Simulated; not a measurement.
**Structure optimisation: nickel, hcp**

Theory: DFT, revPBE, plane waves (420 eV) with PAW, scalar-relativistic. (PAW data from PBE, frozen cores regenerated.)

k-point mesh 14×14×8, Fermi-Dirac smearing 0.1 eV, no spin polarisation. Cell and atoms relax.

Starting structure:

```yaml
crystal:
  lattice:
    - [2.49176, 0.00000, 0.00000]
    - [-1.24588, 2.15792, 0.00000]
    - [0.00000, 0.00000, 4.06904]
  atoms:
    - { symbol: Ni, position: [0.33333, 0.66667, 0.25000] }
    - { symbol: Ni, position: [0.66667, 0.33333, 0.75000] }
```

**Question.** The pressure at the start is 3.2 GPa. By how much does the volume change?

**Answer.** From 10.94 to 11.12 Å³ per atom, 1.7 %. The final cell has a = 2.500 Å, c = 4.110 Å (c/a = 1.644).

**Question.** How much energy does the relaxation gain?

**Answer.** 2.0 meV per atom.

Spin polarisation is off here; a magnetic state may lie lower.

Time and hardware: the revPBE relaxation behind this (2 atoms in its input) took 11 s of wall time on 2 threads (processor not recorded). The program was a development build.
